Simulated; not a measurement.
# In2Ga3As5: balancing the decomposition

Level of theory: DFT PBE, scalar-relativistic, plane waves, PAW. All cells share a 420 eV cutoff and Γ-centred k meshes spaced at most about 0.3 Å⁻¹ (about 0.25 or finer for metals, 2π included). No spin polarisation.

Energies over the elements count from the elements' standard structures at the same level, with no fitted energy shifts.

All energies are static (0 K, no zero-point motion). The k mesh leaves some 4 meV/atom of noise in the energy of each metallic cell. The reference form of As is held partly by dispersion forces, which this level lacks.

A trial structure of In2Ga3As5 (reached from: In and Ga ordered on zinc blende sites; relaxed: space group R3m (No. 160), a = 4.188 Å, c = 51.470 Å) has a formation energy of -0.281 eV/atom. At its composition the lowest mixture among the elements and 9 reference phases computed alike (others may be missing) consists of these:

```json
{"phase": "GaAs (F-43m)", "source": "COD", "ΔE_f (eV/atom)": "-0.352"}
{"phase": "InAs (F-43m)", "source": "COD", "ΔE_f (eV/atom)": "-0.244"}
```

Q: Write the balanced decomposition and find its energy per atom, per formula unit and per mole of formula units.

A: Balancing In, Ga and As gives In2Ga3As5 → 3 GaAs + 2 InAs. The left side holds 10 atoms, and the products take 6/10 (GaAs) and 4/10 (InAs) of them. The mixture therefore lies at 6/10 × (-0.352) + 4/10 × (-0.244) = -0.309 eV/atom. The reaction energy is -0.309 − (-0.281) = -0.028 eV/atom. Times 10 atoms that is -0.280 eV per In2Ga3As5, and times 96.485 it is -27 kJ per mole of In2Ga3As5. Decomposition is downhill, so the trial structure is unstable against this mixture. A margin this small is within the errors of the functional.
